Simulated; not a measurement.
Computed with DFT PBE, scalar-relativistic, plane waves, PAW. All cells share a 420 eV cutoff and Γ-centred k meshes spaced at most about 0.3 Å⁻¹ (about 0.25 or finer for metals, 2π included). Collinear spin in cells that started with moments and kept them past the coarse steps, no spin elsewhere.

All energies are static (0 K, no zero-point motion). All come from trial cells, and lower structures may exist.

Question: Order these relaxed structures of Ti₃WN₄ by energy, lowest first, with the energy over the lowest of them.
A.

```
Ti W N
1.0
    -2.13570    2.13570    4.26238
     2.13570   -2.13570    4.26238
     2.13570    2.13570   -4.26238
Ti W N
3 1 4
Direct
  0.75000 0.25000 0.50000
  0.25000 0.75000 0.50000
  0.00000 0.00000 0.00000
  0.50000 0.50000 0.00000
  0.50000 0.00000 0.50000
  0.00000 0.50000 0.50000
  0.24681 0.24681 0.00000
  0.75319 0.75319 0.00000
```

B.

```
Ti W N
1.0
     2.88324    0.00000    0.00000
    -1.44162    2.49696    0.00000
     0.00000    0.00000   11.04619
Ti W N
3 1 4
Direct
  0.33333 0.66667 0.74295
  0.33333 0.66667 0.25705
  0.33333 0.66667 0.50000
  0.33333 0.66667 0.00000
  0.00000 0.00000 0.62400
  0.00000 0.00000 0.87888
  0.00000 0.00000 0.12112
  0.00000 0.00000 0.37600
```

Answer: A (0 meV/atom), B (82 meV/atom). Forms: A Ti and W ordered on rock salt sites, I4/mmm, no spin; B Ti and W ordered on tungsten carbide sites, P-6m2, moments up to 0.3 μB. Counting N atoms around Ti and W (those within 1.25 times the shortest such distance or 1.15 times the sum of covalent radii): A has Ti 6, W 6; B has Ti 6, W 6.

These runs have no spin–orbit coupling, which can matter for W. The magnetic state reached may not be the lowest. Cells relaxed within their symmetry can be saddle points. Some candidate types were left out of the draw beforehand, so a known form may be missing.

Of two of the runs behind this (PBE cell relaxation; inputs of 8 atoms), the shorter took 3.3 min of wall time and the longer 7.4 min, on one thread of Arm Neoverse V1. Launch command: `dft run input.yaml --threads 1 --pin off --max-ram 2560MiB --backend cpu --events-out ev --progress --plain --runs-dir out`. The hosts were shared with other jobs. The program was a development build.
